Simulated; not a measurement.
# CrN (P-6m2): single point with r2SCAN+U

Aim: the single point of CrN with r2SCAN+U.

Program: an electronic-structure code. These are calculated values, not measurements. Logs are shortened: lines on timing, memory, paths and dates and some standing lists are left out, and cuts for length are marked.

**1. The structure**

It takes space group P-6m2 (No. 187, hexagonal). Conventional cell: a = 2.896 Å, b = 2.896 Å, c = 2.827 Å, α = 90.00°, β = 90.00°, γ = 120.00°. Cr (site symmetry -6m2) is surrounded by 6 N at 2.19 Å. N (site symmetry -6m2) is surrounded by 6 Cr at 2.19 Å.

The cell comes from a database or a generator and needn't be the stable form of this composition.

**2. Single point, r2SCAN+U**

Contents of input.yaml:

```yaml
crystal:
  lattice:
    - [2.89624747, 0.0, 0.0]
    - [-1.44812373, 2.50822388, 0.0]
    - [0.0, 0.0, 2.82659404]
  atoms:
    - { symbol: Cr, position: [0.0, 0.0, 0.0] }
    - { symbol: "N", position: [0.6666666667, 0.3333333333, 0.5] }
hamiltonian:
  xc: r2scan
  pseudopotentials: { kind: paw }
  hubbard: { sites: [{ species: Cr, l: d, u_eff: 2.0 }] }
kpoints:
  mp_grid: { grid: [7, 7, 7] }
scf:
  occupations: { method: gaussian, width: 0.05 }
output:
  forces: true
  stress: true
  eigenvalues: true
```

Potentials or basis: built-in PAW.

Command:

```
dft run input.yaml --threads 2 --pin off --max-ram 5632MiB --backend cpu --events-out ev --progress --plain --runs-dir out
```

What it wrote:

```text
Warning: RAYON_NUM_THREADS=2 ignored (pool sized by the plan → 2); use --threads N
Cr: projections on atomic orbitals take those of the free atom [Ne] 3s2 3p6 3d5 4s1, of charge +0.00 (hamiltonian.pseudopotentials.projection_atoms); the dataset's partial waves leave at most 7.0e-7 of an orbital's norm unspanned inside its sphere
N: projections on atomic orbitals take those of the free atom [He] 2s2 2p3, of charge +0.00 (hamiltonian.pseudopotentials.projection_atoms); the dataset's partial waves leave at most 9.3e-9 of an orbital's norm unspanned inside its sphere
Engine: dft, x86_64-unknown-linux-gnu
Pseudopotentials: kind: paw
Pseudopotential: Cr, paw, valence charge 14, recommended cutoff 500 eV (meta_gga), Cr.paw
Pseudopotential: N, paw, valence charge 5, recommended cutoff 500 eV (meta_gga), N.paw
Functional definition: r2SCAN
  parameter k0 = 0.174
  parameter k1 = 0.065
  parameter a1 = 4.9479
  exchange = r2scan_x(k0 = k0, k1 = k1, a1 = a1)
  correlation = r2scan_c
Crystal: 2 atoms, lattice volume = 20.534 Å³
Basis set: ecut = 500 eV, 527 PW (Γ), exchange–correlation on 96×96×96 points (64 copies of the dense FFT grid, shifted against one another)
Bands: 14, of which v1, the nominal top of the filled ones, is band 10 counted from 1 (9 counted from 0)
Symmetry: 12 space group operations
Space group: P-6m2 (ITA 187), of the structure as read, at distance tolerance 2.7e-5 Å
k-points: 32 of 343 (time reversal used)
Non-local potential: Cr, projectors of the file, l = 0: 3, l = 1: 2, l = 2: 3, l = 3: 1
Non-local potential: N, projectors of the file, l = 0: 2, l = 1: 2, l = 2: 1
PAW form: soft (Blöchl's): semilocal exchange-correlation on the pseudo side does not see the compensation charge
PAW frozen core: Cr, regenerated for the run's functional (the file was generated under x = pbe(κ = 0.804, μ = 0.2195149727645171), c = pbe(β = 0.06672455060314922))
PAW frozen core: N, regenerated for the run's functional (the file was generated under x = pbe(κ = 0.804, μ = 0.2195149727645171), c = pbe(β = 0.06672455060314922))
PAW one-centre angular grid: Cr, 590 points (default); XC on 160 Gauss nodes
PAW one-centre angular grid: N, 302 points (default); XC on 160 Gauss nodes
Initial density: superposition of atomic densities (chi_scale 0.1, normalization cell, long waves kept (reshape's long-wave potential 0.00 eV rms))
Initial wavefunctions: pseudopotential atomic-orbital guess
Functional: x = r2scan, c = r2scan; τ floored in thin density (d = 2e-4 eV/Å³)
SCF iter   1: F=—  HF=-3766.004012 eV  |F-HF|=—  |Δ(HF+E_count)|=         —  Δρ=1.79e-1  dr2=7.27e0  dr2_τ=4.03e-1  ethr=3.10e-3  ⟨swp⟩=3.7  Hψ=1870  notcnv=0
preconditioner: auto → none  [metal: Δε(μ)=0.030 eV  Ē_g=9.594 eV  σ=0.050 eV  W_gap=0.30  n_scr=8 (ndim 8)  ℏωp=27.2 eV  f_vac=0.000  D(μ)=2.95/eV (n_scr^D=46)  sad-step TF]
SCF iter   2: F=—  HF=-3765.159255 eV  |F-HF|=—  |Δ(HF+E_count)|=   8.45e-1  Δρ=9.28e-2  dr2=1.24e0  dr2_τ=3.18e-1  ethr=3.10e-3  ⟨swp⟩=3.0  Hψ=1201  notcnv=0  defer=13
SCF iter   3: F=—  HF=-3764.992647 eV  |F-HF|=—  |Δ(HF+E_count)|=   1.67e-1  Δρ=2.86e-2  dr2=1.59e-1  dr2_τ=6.66e-3  ethr=3.10e-3  ⟨swp⟩=2.8  Hψ=1017  notcnv=0  defer=9
SCF iter   4: F=—  HF=-3765.003015 eV  |F-HF|=—  |Δ(HF+E_count)|=   1.04e-2  Δρ=2.28e-2  dr2=1.09e-1  dr2_τ=9.29e-3  ethr=8.35e-4  ⟨swp⟩=2.5  Hψ=759  notcnv=0  defer=9
SCF iter   5: F=—  HF=-3764.993893 eV  |F-HF|=—  |Δ(HF+E_count)|=   9.12e-3  Δρ=1.11e-2  dr2=2.54e-2  dr2_τ=6.11e-4  ethr=5.71e-4  ⟨swp⟩=2.0  Hψ=804  notcnv=0  defer=11
SCF iter   6: F=—  HF=-3764.992256 eV  |F-HF|=—  |Δ(HF+E_count)|=   1.64e-3  Δρ=3.37e-3  dr2=2.03e-3  dr2_τ=1.40e-4  ethr=1.33e-4  ⟨swp⟩=2.1  Hψ=629  notcnv=0  defer=12
SCF iter   7: F=—  HF=-3764.992769 eV  |F-HF|=—  |Δ(HF+E_count)|=   5.13e-4  Δρ=1.63e-3  dr2=5.37e-4  dr2_τ=1.45e-5  ethr=1.07e-5  ⟨swp⟩=1.9  Hψ=495  notcnv=0  defer=12
SCF iter   8: F=—  HF=-3764.992787 eV  |F-HF|=—  |Δ(HF+E_count)|=   1.81e-5  Δρ=4.19e-4  dr2=3.05e-5  dr2_τ=3.32e-6  ethr=2.83e-6  ⟨swp⟩=2.8  Hψ=679  notcnv=0  defer=12
SCF iter   9: F=—  HF=-3764.992809 eV  |F-HF|=—  |Δ(HF+E_count)|=   2.18e-5  Δρ=1.02e-4  dr2=2.37e-6  dr2_τ=2.16e-7  ethr=1.61e-7  ⟨swp⟩=2.4  Hψ=593  notcnv=0  defer=12
SCF iter  10: F=—  HF=-3764.992809 eV  |F-HF|=—  |Δ(HF+E_count)|=   2.45e-7  Δρ=2.30e-5  dr2=1.28e-7  dr2_τ=3.36e-9  ethr=1.25e-8  ⟨swp⟩=1.0  Hψ=436  notcnv=0  defer=12
SCF iter  11: F=-3764.992809 eV  HF=-3764.992809 eV  |F-HF|=1.77e-8  |Δ(HF+E_count)|=   1.80e-9  Δρ=8.48e-6  dr2=1.82e-8  dr2_τ=3.60e-10  ethr=5.26e-10  ⟨swp⟩=5.6  Hψ=1491  notcnv=0
SCF 1 converged in 11 iterations: F = -3764.992809 eV  dr2 = 1.82e-8
SCF converged after 11 iterations
Free energy (F): -3764.992809 eV
Harris-Foulkes:  -3764.992809 eV  (|F-HF|=1.77e-8)
Internal energy: -3764.990630 eV  (E = F + TS)
E sigma→0 (E₀):  -3764.991720 eV
Entropy (-TS):   -0.002179 eV (-1.089 meV/atom)
Fermi energy:    14.236747 eV
--- Per-component energies (eV) ---
  E_band       = -217.902249
  E_kinetic    = 463.931906
  E_local      = -1536.412394  (includes V_loc(G=0)·N_el)
  E_nonlocal   = 121.637785
  E_hartree    = 628.754197
  E_xc         = -194.153628
  E_vxc        = -279.942167  (∫ρ·V_xc dr)
  E_hubbard    = 2.430996  (on-site DFT+U / exact-exchange correction)
  E_vhub       = 0.059844  (the Hubbard potential's part of the band-sum identity)
  E_paw        = -1328.279367  (= ΣΔE_a)
  E_vpaw       = -261.778021  (= ΣTr[D̂ρ^β])
  E_aug_tail   = 0.000248  (compensation charges beyond the density's cutoff)
  E_vtau       = 17.087356  (kinetic-family band-sum trace: ∫τ·v_τ [+ j·A + Jᵃ·Aᵃ] dr)
  E_ewald      = -1922.598480
  E_core_change = -0.301892  (= ΣΔE_core)
  E_smearing   = -0.002179  (= −TS)
  E_closure    = 0.000000  (closes the sum)
  Σ components = -3764.992809   (vs F -3764.992809, Δ=0.00e0)
--- Forces (eV/Å), atoms counted from 1 ---
  atom   1  Cr    -0.00000000     0.00000000     0.00000000
  atom   2  N     -0.00000000     0.00000000     0.00000000
  max |Σ_I F_I| component: 1.91e-16 eV/Å
--- Stress (GPa, compression-positive) ---
      -48.774654      -0.000000       0.000000
       -0.000000     -48.774654       0.000000
        0.000000       0.000000     -70.029271
  P = ⅓ Tr σ = -55.8595 GPa (-558.595 kbar)
--- Band table (eV; the first three rows and the last of 32) ---
  k-point 0: bands = ["-61.2846", "-31.5269", "-31.1444", "-31.1444", "-3.2422", "10.7243", "10.7243", "11.1253", "12.0882", "14.6603", "14.6603", "16.0084", "16.0084", "18.4345"]
  k-point 1: bands = ["-61.2812", "-31.5630", "-31.1412", "-31.1412", "-2.9949", "9.8721", "10.8664", "10.8664", "12.7053", "14.2080", "14.2080", "16.1864", "16.1864", "19.1845"]
  k-point 2: bands = ["-61.2738", "-31.6435", "-31.1342", "-31.1342", "-2.3667", "7.9102", "11.2101", "11.2101", "13.5324", "13.5324", "13.5957", "16.1938", "16.1938", "20.7252"]
  k-point 31: bands = ["-61.2405", "-31.6626", "-31.2874", "-31.2359", "-0.7698", "8.0812", "8.2820", "10.0859", "12.9530", "14.6248", "15.2623", "15.9402", "17.4077", "21.6807"]
Occupation matrices written to <dir>
```

It took 1.2 s on 2 threads of Intel Xeon 6975P-C (Granite Rapids), shared host; peak memory 0.4 GiB.

What came out:

| Quantity | Value |
| --- | --- |
| Free energy | -3764.9928 eV |
| Pressure | -55.9 GPa |
| Band gap on the k mesh | none (metal or under the smearing width) |

Stress tensor (GPa, compression positive):
```
-48.77   0.00   0.00
  0.00 -48.77   0.00
  0.00   0.00 -70.03
```

Eigenvalues of the final occupation matrices:
| site | spin | trace | eigenvalues |
| --- | --- | --- | --- |
| site 1 | 1 | 2.40 | 0.38 0.38 0.53 0.55 0.55 |

Caveat: the pressure on the cell as given is tens of GPa; the run has no spin polarisation; U without spin polarisation on a metal has little footing; the PAW data sets come from PBE, with cores solved anew for the run's functional, which leaves a small shift of forces and pressure.
